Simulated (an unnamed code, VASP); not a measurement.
# Two plane-wave programs on Hg

```
Hg
1.0
     5.25506    0.00000    0.00000
     0.00000    5.25506    0.00000
     0.00000    0.00000    5.25506
Hg
3
Direct
  0.50000 0.00000 0.00000
  0.00000 0.50000 0.00000
  0.00000 0.00000 0.50000
```

Alike in both runs: task relaxation of cell and atoms; functional PBE; k mesh 4 × 4 × 4; occupations gaussian, width 0.1 eV; no spin polarisation.

|  | VASP | unnamed code |
| --- | --- | --- |
| version | VASP 6.6.1 | unnamed code |
| potentials or method | VASP PAW PBE potentials, release 64 (Hg) | scalar-relativistic, plane waves, PAW |
| plane-wave cutoff (eV) | 600 | 420 |
| valence electrons in the cell | 36 | 60 |

|  | VASP | unnamed code | unnamed code less VASP |
| --- | --- | --- | --- |
| gap on the k mesh at the Fermi level, each at its own relaxed structure (eV) | none | none | - |
| relaxed volume (Å³/atom) | 30.34 | 37.99 | +7.654 |
| relaxed cell length with the largest relative difference (Å) | 4.498 | 4.848 | +0.3503 |
| energy change over the relaxation (meV/atom) | -30 | -19 | +10.8 |

A gap of «none» marks a metal or a gap that the smearing closes. One of these differences is far larger than is usual between the two programs; its cause wasn't traced. The two sets of potentials don't hold the same shells in valence.

Caveats: the volume moved by over 15 % (VASP). The runs have no spin-orbit coupling, so splittings on Hg are missing.

Run times:

- unnamed code: 15 s of wall time on 1 thread of an Arm Neoverse V1, started by `dft run input.yaml --threads 1 --pin off --max-ram 2560MiB --backend cpu --events-out ev --progress --plain --runs-dir out`.

Each time is that of a single run on a shared host, so it is rough. The unnamed code's time covers its whole relaxation, of 6 steps. The unnamed code was a development build. These times show the scale of the cost.
